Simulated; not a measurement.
## GdBPd3 with kpoints.mp_grid.grid, basis.ecutwfc, scf.occupations.method, scf.occupations.width changed

Level of theory: PBE, collinear spin, scalar-relativistic; plane waves to 420 eV (PAW set soft_2), k-mesh 8×8×8. These are the settings of the reference run.

Cell:

```cif
data_structure
_symmetry_space_group_name_H-M 'P 1'
_symmetry_Int_Tables_number 1
_cell_length_a 4.3373
_cell_length_b 4.3373
_cell_length_c 4.3373
_cell_angle_alpha 90.000
_cell_angle_beta 90.000
_cell_angle_gamma 90.000
_cell_volume 81.59
loop_
_atom_site_label
_atom_site_type_symbol
_atom_site_fract_x
_atom_site_fract_y
_atom_site_fract_z
_atom_site_occupancy
Gd1 Gd 0.00000 0.00000 0.00000 1
Pd1 Pd 0.00000 0.50000 0.50000 1
Pd2 Pd 0.50000 0.00000 0.50000 1
Pd3 Pd 0.50000 0.50000 0.00000 1
B1 B 0.50000 0.50000 0.50000 1
```

The reference run of this cell is solved again as a single point with these keys changed:

| key | reference run | changed run |
| --- | --- | --- |
| kpoints.mp_grid.grid | [8, 8, 8] | [3, 3, 3] |
| basis.ecutwfc | 420 | 600 eV |
| scf.occupations.method | gaussian | fermi_dirac |
| scf.occupations.width | 0.05 | 0.01 |

How does the changed run end?



| quantity | reference run | changed run |
| --- | --- | --- |
| energy, changed less reference (meV an atom) | 0 | -11.5 |
| pressure (GPa) | 0.0 | 0.6 |
| largest force (eV/Å) | 0.00 | 0.00 |
| gap on the mesh (eV) | 0.00 | 0.00 |
| moment of the cell (μB) | 7.07 | 7.30 |

The energy moves by 11 meV an atom (0.06 eV for the cell). It took 50 iterations.

Caveats: the reference run: Gd without a U keeps its half-filled shell, but its 4f levels lie too near the Fermi level; the reference run: open f or d shells may hold a state above the lowest; a single point, atoms not relaxed again.

Time and hardware: of two timed runs behind this (inputs of 5 atoms), the shorter took 2.4 s of wall time and the longer 3.9 s, on 8 threads of AMD EPYC 9R45 (Zen 5). For example: PBE cell relaxation, 3.9 s. Launch command: `dft run input.yaml --threads 8 --pin off --max-ram 14336MiB --backend cpu --events-out ev --progress --plain --runs-dir out`. The hosts were shared, so the times are rough. The program was a development build.
